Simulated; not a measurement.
# EuI₂ in the fluorite structure

Method: PBE+U (U_eff = 6 eV on Eu 4f), scalar-relativistic; collinear spin; PAW, 420 eV, 6×6×6 k-mesh, Gaussian smearing of 0.05 eV. The datasets are the program's generated set soft_2.

```cif
data_structure
_symmetry_space_group_name_H-M 'P 1'
_symmetry_Int_Tables_number 1
_cell_length_a 5.6662
_cell_length_b 5.6662
_cell_length_c 5.6662
_cell_angle_alpha 60.000
_cell_angle_beta 60.000
_cell_angle_gamma 60.000
_cell_volume 128.64
loop_
_atom_site_label
_atom_site_type_symbol
_atom_site_fract_x
_atom_site_fract_y
_atom_site_fract_z
_atom_site_occupancy
Eu1 Eu 0.00000 0.00000 0.00000 1
I1 I 0.25000 0.25000 0.25000 1
I2 I 0.75000 0.75000 0.75000 1
```

The start was a prototype's sites filled with these elements. The Crystallography Open Database lists the compound in space groups P21/c, Pnma, so this is a trial structure.

* Space group: Fm-3m (No. 225)
* Volume: 42.88 Å³/atom
* Band gap: 2.57 eV
* Smallest direct gap: 2.57 eV (over both spins)
* Magnetic state: ferromagnetic
* Site spin moments: Eu 6.97 μB
* Spin moment of the cell: 7.00 μB
* Bader charges: Eu 1.47; I -0.74 e
* f electrons (orthogonalised atomic orbitals): Eu 7.01
* Bulk modulus (Birch–Murnaghan): 22 GPa
* Pressure derivative B0′: 4.6
* Shear modulus (Hill): 7.2 GPa
* Young's modulus: 19.6 GPa
* Poisson's ratio: 0.35
* Elastically stable: barely (least eigenvalue 3.0 GPa), so the shear moduli are uncertain

Hund's first rule gives Eu²⁺ with 7 f electrons 7 unpaired spins, a spin moment of 7 μB; the run has 6.97 μB on Eu (atomic spheres) and 7.01 f electrons on orthogonalised orbitals. The moment is close to the ion's, so in this run the shell is localised and nearly fully polarised.

Bader charges against formal ones: Eu +1.47 (+2), I −0.74 (−1). The cations give up 74 % of the formal charge; Bader charges stay under formal ones because the anions' density reaches into the cations' basins.

Spin–orbit coupling, which matters for such heavy elements, is left out. The run wasn't fully tested for a lower electronic state. Site moments are of spin, integrated over atomic spheres.

Cost: 9 of the runs behind this (inputs of 3 atoms) took 9 s to 1.9 min of wall time each (median 11 s), on 2 threads of Arm Neoverse V1. For example: PBE+U single point (7 runs), 9 to 12 s each; PBE+U elastic-constant run, 1.9 min. Launch command: `dft run input.yaml --threads 2 --pin off --max-ram 2662MiB --backend cpu --events-out ev --progress --plain --runs-dir out`. The times give a sense of scale, and aren't a controlled comparison. The hosts were shared, so the times are rough. The program was a development build.
